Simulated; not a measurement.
# ThIn3 (AuCu3 type): how the settings move a single-point run

Aim: see which settings change the result for ThIn3 (AuCu3 type), by how much, and at what cost.

Computed with an electronic-structure code (reference: DFT PBE, scalar-relativistic, plane waves, PAW, unless a step's input says otherwise).

36 further runs of the same task are left out: 1 that didn't finish, 35 set aside as unsound or not needed.

## Step 1: The starting structure

Symmetry: Pm-3m, No. 221, cubic system. The conventional cell has a = 4.960 Å, b = 4.960 Å, c = 4.960 Å, α = 90.00°, β = 90.00°, γ = 90.00°. Around Th (site symmetry m-3m) lie 12 In at 3.51 Å. Around In (site symmetry 4/mmm) lie 4 Th at 3.51 Å and 8 In at 3.51 Å.

Structure file:

```cif
data_structure
_symmetry_space_group_name_H-M 'P 1'
_symmetry_Int_Tables_number 1
_cell_length_a 4.9600
_cell_length_b 4.9600
_cell_length_c 4.9600
_cell_angle_alpha 90.000
_cell_angle_beta 90.000
_cell_angle_gamma 90.000
_cell_volume 122.02
loop_
_atom_site_label
_atom_site_type_symbol
_atom_site_fract_x
_atom_site_fract_y
_atom_site_fract_z
_atom_site_occupancy
Th1 Th 0.00000 0.00000 0.00000 1
In1 In 0.00000 0.50000 0.50000 1
In2 In 0.50000 0.50000 0.00000 1
In3 In 0.50000 0.00000 0.50000 1
```

## Step 2: Baseline

input.yaml

```yaml
crystal:
  lattice:
    - [4.9600008672, 0.0, 0.0]
    - [0.0, 4.9600008672, 0.0]
    - [0.0, 0.0, 4.9600008672]
  atoms:
    - { symbol: Th, position: [0.0, 0.0, 0.0] }
    - { symbol: In, position: [0.0, 0.5, 0.5] }
    - { symbol: In, position: [0.5, 0.5, 0.0] }
    - { symbol: In, position: [0.5, 0.0, 0.5] }
basis:
  ecutwfc: 420
  ecutrho_ratio: 4
kpoints:
  mp_grid: { grid: [6, 6, 6] }
hamiltonian:
  xc: pbe
scf:
  occupations: { method: gaussian, width: 0.05 }
output:
  forces: true
  stress: true
  eigenvalues: true
```

Started as:

```console
> dft run input.yaml --threads 4 --pin off --max-ram 6144MiB --backend cpu --events-out ev --progress --plain --runs-dir out
```

The main lines of its log:

```text
[...]
Basis set: ecut = 420 eV, 2373 PW (Γ), exchange–correlation on 72×72×72 points (8 copies of the dense FFT grid, shifted against one another)
[...]
k-points: 20 of 216
[...]
SCF iter   1: F=—  HF=-30028.288860 eV  |F-HF|=—  |Δ(HF+E_count)|=         —  Δρ=1.30e-3  dr2=1.64e-3  ethr=1.77e-3  ⟨swp⟩=6.0  Hψ=2502  notcnv=0
preconditioner: auto → Resta (q_TF=auto, 2.359 Å⁻¹)  ε∞=4.4  [insulator: Δε(μ)=0.067 eV  Ē_g=12.852 eV  σ=0.050 eV  W_gap=0.59  n_scr=26 (ndim 8)  ℏωp=23.5 eV  f_vac=0.000  D(μ)=3.61/eV (n_scr^D=26)  ε∞_Penn≈4.4]
SCF iter   2: F=—  HF=-30028.287964 eV  |F-HF|=—  |Δ(HF+E_count)|=   8.97e-4  Δρ=6.87e-4  dr2=5.16e-4  ethr=3.21e-6  ⟨swp⟩=2.2  Hψ=1340  notcnv=0
[...]
SCF iter   6: F=—  HF=-30028.288272 eV  |F-HF|=—  |Δ(HF+E_count)|=   1.37e-7  Δρ=1.59e-5  dr2=2.24e-7  ethr=1.85e-9  ⟨swp⟩=3.0  Hψ=1117  notcnv=0
SCF iter   7: F=-30028.288272 eV  HF=-30028.288272 eV  |F-HF|=2.23e-9  |Δ(HF+E_count)|=   7.01e-8  Δρ=1.98e-6  dr2=4.48e-9  ethr=1.96e-10  ⟨swp⟩=7.4  Hψ=2461  notcnv=0
[...]
SCF converged after 7 iterations
Free energy (F): -30028.288272 eV
[...]
E sigma→0 (E₀):  -30028.285985 eV
[...]
Fermi energy:    10.504452 eV
[...]
  P = ⅓ Tr σ = -6.2985 GPa (-62.985 kbar)
[...]
```

It took 1.5 s on 4 threads of Arm Neoverse V2, shared host; peak memory 0.44 GiB.

## Step 3: Variant: chi_scale 0.0, scf.algorithm direct_min

Changes to input.yaml since step 2:

```diff
@@ -19,2 +19,4 @@
   occupations: { method: gaussian, width: 0.05 }
+  initial_density: { chi_scale: 0.0 }
+  algorithm: direct_min
 output:
@@ -22,2 +24 @@
   stress: true
-  eigenvalues: true
```

Started as:

```console
> dft run input.yaml --threads 4 --pin off --max-ram 6144MiB --backend cpu --events-out ev --progress --plain --runs-dir out
```

Standard output, cut to the lines that bear on the results:

```text
Warning: RAYON_NUM_THREADS=4 ignored (pool sized by the plan → 4); use --threads N
[...]
Pseudopotentials: kind: paw
Pseudopotential: Th, paw, valence charge 12, recommended cutoff 420 eV (normal), Th.paw
Pseudopotential: In, paw, valence charge 13, recommended cutoff 420 eV (normal), In.paw
Functional definition: PBE
[...]
Crystal: 4 atoms, lattice volume = 122.024 Å³
Basis set: ecut = 420 eV, 2373 PW (Γ), exchange–correlation on 72×72×72 points (8 copies of the dense FFT grid, shifted against one another)
Bands: 31, of which v1, the nominal top of the filled ones, is band 26 counted from 1 (25 counted from 0)
Symmetry: 48 space group operations
Space group: Pm-3m (ITA 221), of the structure as read, at distance tolerance 5.0e-5 Å
k-points: 20 of 216
[...]
SCF iter   1: F=—  HF=-30028.550763 eV  |F-HF|=—  |Δ(HF+E_count)|=         —  Δρ=2.05e-2  dr2=7.92e-1  ethr=1.55e-3  ⟨swp⟩=4.5  Hψ=3592  notcnv=0
[...]
SCF iter   8: F=-30028.288272 eV  HF=-30028.288272 eV  |F-HF|=4.17e-9  |Δ(HF+E_count)|=   3.47e-8  Δρ=1.88e-6  dr2=4.04e-9  ethr=2.58e-11  ⟨swp⟩=7.0  Hψ=2127  notcnv=0  defer=3
the search or the solves at the SCF's close seem to have found levels that the self-consistency loop had missed (the run counts 1). By its estimate they hold under 1e-12 electrons; where the run keeps them, the occupations were computed again with them
[...]
SCF converged after 8 iterations
Stability not checked: this state was not tested for a lower state beside it, because a direct minimisation reached the state, and no test of it is asked (direct_minimisation; see scf.lower_state_search)
Free energy (F): -30028.288272 eV
[...]
E sigma→0 (E₀):  -30028.285985 eV
Entropy (-TS):   -0.004574 eV (-1.144 meV/atom)
Fermi energy:    10.504448 eV
[...]
--- Forces (eV/Å), atoms counted from 1 ---
  atom   1  Th    -0.00000000     0.00000000     0.00000000
  atom   2  In     0.00000000     0.00000000     0.00000000
  atom   3  In     0.00000000     0.00000000     0.00000000
  atom   4  In     0.00000000    -0.00000000     0.00000000
[...]
--- Stress (GPa, compression-positive) ---
       -6.298544      -0.000000       0.000000
        0.000000      -6.298544       0.000000
        0.000000       0.000000      -6.298544
  P = ⅓ Tr σ = -6.2985 GPa (-62.985 kbar)
--- Band table (eV; the first three rows and the last of 20) ---
[...]
```

Run time: 6.6 s. Hardware: 4 threads of Arm Neoverse V2, shared host; peak memory 0.5 GiB.

The changed start and solver doesn't alter the result here (within 0.5 meV/atom). Cost: 8 SCF cycles against 7, 6.6 s against 1.5 s.

## Step 4: A run with other settings

Changes to input.yaml since step 2:

```diff
@@ -13,2 +13,3 @@
   ecutrho_ratio: 4
+  precision: f64
 kpoints:
@@ -17,4 +18,7 @@
   xc: pbe
+  pseudopotentials: { kind: paw, source: jth }
+  hubbard: { sites: [{ species: Th, l: f, u_eff: 6.0 }], double_counting: fll }
 scf:
   occupations: { method: gaussian, width: 0.05 }
+  eigensolver: { kind: davidson }
 output:
@@ -22,2 +26 @@
   stress: true
-  eigenvalues: true
```

Started as:

```console
> dft run input.yaml --threads 4 --pin off --max-ram 6144MiB --backend cpu --events-out ev --progress --plain --runs-dir out
```

Standard output:

```text
Error: no pseudopotential record for Th at <dir> Nothing was run.
  By this build's list the table `kind: paw`, `source: jth` of `hamiltonian.pseudopotentials` has no Th in this build's library.
Fix: take Th from another table that serves this run, or name a record of your own for Th alone.
  `kind`, and `accuracy` or `source` (`level` with this project's own files alone, `core` of norm-conserving files with no table named), under `hamiltonian.pseudopotentials` apply to every element of the deck. For PBE this build's library has files of Th, which may not all serve this run, under
    kind: paw      source: dft (the limits of `source: dft`: that key's Limitations)
    kind: nc       accuracy: standard or stringent
  To change Th alone, name a record of the deck's `kind` under `hamiltonian.pseudopotentials.paw`, as `Th: <path>` (`python -m dft.pseudopotential add <file.upf> <file.paw>` makes one from a UPF file).
  `python` is the interpreter of the environment that holds the engine's wheel, or a checkout's `.venv/bin/python`.
```

Run time: 0.04 s. Hardware: 4 threads of Arm Neoverse V2, shared host; peak memory 0.064 GiB.

## Step 5: What went wrong

The run ended at the input check. It says: «no pseudopotential record for Th at <dir> Nothing was run.»

## Step 6: A run with other settings

Changes to input.yaml since step 2:

```diff
@@ -17,4 +17,5 @@
   xc: pbe
+  pseudopotentials: { kind: paw, source: jth }
 scf:
-  occupations: { method: gaussian, width: 0.05 }
+  occupations: { method: gaussian, width: 0.15 }
 output:
@@ -22,2 +23 @@
   stress: true
-  eigenvalues: true
```

Started as:

```console
> dft run input.yaml --threads 4 --pin off --max-ram 6144MiB --backend cpu --events-out ev --progress --plain --runs-dir out
```

Standard output:

```text
Error: no pseudopotential record for Th at <dir> Nothing was run.
  By this build's list the table `kind: paw`, `source: jth` of `hamiltonian.pseudopotentials` has no Th in this build's library.
Fix: take Th from another table that serves this run, or name a record of your own for Th alone.
  `kind`, and `accuracy` or `source` (`level` with this project's own files alone, `core` of norm-conserving files with no table named), under `hamiltonian.pseudopotentials` apply to every element of the deck. For PBE this build's library has files of Th, which may not all serve this run, under
    kind: paw      source: dft (the limits of `source: dft`: that key's Limitations)
    kind: nc       accuracy: standard or stringent
  To change Th alone, name a record of the deck's `kind` under `hamiltonian.pseudopotentials.paw`, as `Th: <path>` (`python -m dft.pseudopotential add <file.upf> <file.paw>` makes one from a UPF file).
  `python` is the interpreter of the environment that holds the engine's wheel, or a checkout's `.venv/bin/python`.
```

Run time: 0.05 s. Hardware: 4 threads of Arm Neoverse V2, shared host; peak memory 0.063 GiB.

## Step 7: Diagnosis

The program refused the input before any cycle. Its message: «no pseudopotential record for Th at <dir> Nothing was run.»

## Step 8: All runs together

```
                                                                                                                                                                                    run     ending  energy change  pressure (GPa)  gap (eV)  force (eV/Å)  cycles    time
                                                                                                                                                                              reference  converged              0            -6.3      0.00          0.00       7   1.5 s
                                                                                                                                             1: chi_scale 0.0, scf.algorithm direct_min  converged   0.0 meV/atom            -6.3      0.00          0.00       8   6.6 s
2: basis.precision f64, pseudopotentials.kind paw, pseudopotentials.source jth, hubbard.sites [{species: Th, l: f, u_eff: 6.0}], hubbard.double_counting fll, eigensolver.kind davidson    refused              -               -         -             -       -  0.04 s
                                                                                                      3: pseudopotentials.kind paw, pseudopotentials.source jth, occupations.width 0.15    refused              -               -         -             -       -  0.05 s
```

Residual by cycle in the longest SCF loop of each run; runs are numbered as in the table. The quantity is the density residual dr2, in eV.

```
cycle  reference   run 1
    1    0.00164   0.792
    2     5.2e-4   0.652
    3     1.1e-4   0.015
    4     4.2e-6  2.9e-4
    5     9.4e-7  2.3e-5
    6     2.2e-7  3.2e-6
    7     4.5e-9  1.2e-7
    8          -  4.0e-9
```

**Reading.** «chi_scale 0.0, scf.algorithm direct_min» leaves the energy as it was. 2 of the 3 altered inputs did not end normally.
